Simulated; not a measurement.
Input

```yaml
crystal:
  lattice:
    - [2.7254121585, 0.0, 0.0]
    - [-1.3627060792, 2.3602761651, 0.0]
    - [0.0, 0.0, 4.3923511923]
  atoms:
    - { symbol: Rh, position: [0.3333333333, 0.6666666667, 0.25] }
    - { symbol: Rh, position: [0.6666666667, 0.3333333333, 0.75] }
hamiltonian:
  xc: pbe
  pseudopotentials:
    kind: paw_fr
    paw:
      Rh: "pseudopotentials/Rh.paw"
basis:
  ecutwfc: 420
  fft_grid_basis: typed
kpoints:
  mp_grid: { grid: [13, 13, 7], shift: [0, 0, 0] }
magnetization:
  noncollinear: true
  spin_orbit: true
scf:
  occupations: { method: fermi_dirac, width: 0.1 }
```

Output

```
Engine: dft, x86_64-unknown-linux-gnu
Pseudopotentials: kind: paw_fr
Pseudopotential: Rh, paw_fr, valence charge 17, recommended cutoff 420 eV (normal) 
Functional definition: PBE
  parameter kappa = 0.804
  parameter beta = 0.06672455060314922
  exchange = pbe_x(kappa = kappa, mu = beta*pi^2/3)
  correlation = pbe_c(beta = beta)
non-collinear run that drives no moment, with spin-orbit: no starting moment large enough to seed its density (crystal.atoms[].spin), no starting occupations that ask for one, no magnetisation constraint and no magnetic field, so the semilocal B_xc is pinned to zero
Crystal: 2 atoms, lattice volume = 28.255 Å³
Basis set: ecut = 420 eV, 549 PW (Γ)
Bands: 42, of which v1, the nominal top of the filled ones, is band 34 counted from 1 (33 counted from 0)
Symmetry: 24 space group operations + 24 with time reversal
Magnetic group: BNS 194.264 (UNI 1494), of the structure as read, at distance tolerance 3.0e-5 Å
k-points: 84 of 1183
Projection manifold: j_resolved (fully-relativistic pseudo-atomic orbitals)
Non-local potential: Rh, projectors of the file, l = 0: 3, l = 1: 4, l = 2: 4, l = 3: 2
PAW form: soft (Blöchl's): semilocal exchange-correlation on the pseudo side does not see the compensation charge
PAW one-centre angular grid: Rh, 590 points (default); XC on 96 Gauss nodes
Initial density: superposition of atomic densities (chi_scale 0.1, normalization cell)
Initial wavefunctions: pseudopotential atomic-orbital guess
Functional: x = pbe(κ = 0.804, μ = 0.2195149727645171), c = pbe(β = 0.06672455060314922)
SCF iter   1: F=—  HF=-12810.330342 eV  |F-HF|=—  |Δ(HF+E_count)|=         —  Δρ=1.09e-1  dr2=3.28e0  dr2_m=0.00e0 (ungated)  ethr=3.10e-3  |M|=0.00e0 ∫|m|=0.00e0 μB  |m|>n=0.0e0 m-floor=0.0e0 τ_xc=0.0e0  β_m=0.30  ⟨swp⟩=8.4  Hψ=8655  notcnv=0  defer=6
SCF iter   2: F=—  HF=-12809.737329 eV  |F-HF|=—  |Δ(HF+E_count)|=   5.93e-1  Δρ=6.77e-2  dr2=1.28e0  dr2_m=0.00e0 (ungated)  ethr=3.10e-3  |M|=0.00e0 ∫|m|=0.00e0 μB  |m|>n=0.0e0 m-floor=0.0e0 τ_xc=0.0e0  β_m=0.53  ⟨swp⟩=2.8  Hψ=3083  notcnv=0  defer=34
SCF iter   3: F=—  HF=-12809.374272 eV  |F-HF|=—  |Δ(HF+E_count)|=   3.63e-1  Δρ=1.23e-2  dr2=1.52e-2  dr2_m=0.00e0 (ungated)  ethr=3.10e-3  |M|=0.00e0 ∫|m|=0.00e0 μB  |m|>n=0.0e0 m-floor=0.0e0 τ_xc=0.0e0  β_m=0.76  ⟨swp⟩=2.0  Hψ=2794  notcnv=0  defer=34
SCF iter   4: F=—  HF=-12809.383430 eV  |F-HF|=—  |Δ(HF+E_count)|=   9.16e-3  Δρ=1.53e-3  dr2=5.21e-4  dr2_m=0.00e0 (ungated)  ethr=4.47e-5  |M|=0.00e0 ∫|m|=0.00e0 μB  |m|>n=0.0e0 m-floor=0.0e0 τ_xc=0.0e0  β_m=0.75  ⟨swp⟩=2.8  Hψ=3813  notcnv=0  defer=36
SCF iter   5: F=—  HF=-12809.383286 eV  |F-HF|=—  |Δ(HF+E_count)|=   1.44e-4  Δρ=2.83e-4  dr2=8.87e-6  dr2_m=0.00e0 (ungated)  ethr=1.53e-6  |M|=0.00e0 ∫|m|=0.00e0 μB  |m|>n=0.0e0 m-floor=0.0e0 τ_xc=0.0e0  β_m=0.71  ⟨swp⟩=2.6  Hψ=3134  notcnv=0  defer=36
SCF iter   6: F=—  HF=-12809.383283 eV  |F-HF|=—  |Δ(HF+E_count)|=   2.67e-6  Δρ=7.63e-5  dr2=1.05e-6  dr2_m=0.00e0 (ungated)  ethr=2.61e-8  |M|=0.00e0 ∫|m|=0.00e0 μB  |m|>n=0.0e0 m-floor=0.0e0 τ_xc=0.0e0  β_m=0.74  ⟨swp⟩=2.1  Hψ=2844  notcnv=0  defer=36
SCF iter   7: F=-12809.383283 eV  HF=-12809.383283 eV  |F-HF|=3.74e-9  |Δ(HF+E_count)|=   1.58e-7  Δρ=6.80e-6  dr2=9.69e-9  dr2_m=0.00e0 (ungated)  ethr=2.94e-10  |M|=0.00e0 ∫|m|=0.00e0 μB  |m|>n=0.0e0 m-floor=0.0e0 τ_xc=0.0e0  ⟨swp⟩=1.3  Hψ=4739  notcnv=0
SCF 1 converged in 7 iterations: F = -12809.383283 eV  dr2 = 9.69e-9
SCF converged after 7 iterations
Magnetization: |M| = 0.0000 μB,  M = (+0.0000, +0.0000, +0.0000) μB
Absolute magnetization: 0.0000 μB (∫|m|)
  site 0: m = (+0.0000, +0.0000, +0.0000) μB, |m| = 0.0000 μB  (R = 1.11 Å)
  site 1: m = (+0.0000, +0.0000, +0.0000) μB, |m| = 0.0000 μB  (R = 1.11 Å)
Free energy (F): -12809.383283 eV
Harris-Foulkes:  -12809.383283 eV  (|F-HF|=3.74e-9)
Internal energy: -12809.266424 eV  (E = F + TS)
E sigma→0 (E₀):  -12809.324854 eV
Entropy (-TS):   -0.116859 eV (-58.429 meV/atom)
Fermi energy:    21.734638 eV
--- Per-component energies (eV) ---
  E_band       = -193.135700
  E_kinetic    = 1145.466851
  E_local      = -3193.649262  (includes V_loc(G=0)·N_el)
  E_nonlocal   = 707.555700
  E_hartree    = 1122.781391
  E_xc         = -443.372829
  E_vxc        = -556.566729  (∫ρ·V_xc dr)
  E_paw        = -7176.348838  (= ΣΔE_a)
  E_vpaw       = -541.513281  (= ΣTr[D̂ρ^β])
  E_aug_tail   = 0.001723  (compensation charges beyond the density's cutoff)
  E_ewald      = -4971.701161
  E_smearing   = -0.116859  (= −TS)
  E_closure    = 0.000000  (closes the sum)
  Σ components = -12809.383283   (vs F -12809.383283, Δ=0.00e0)
```

Timing: the run behind this (2 atoms in its input) needed 21 s of wall time on one thread (processor not recorded). The program was a development build.
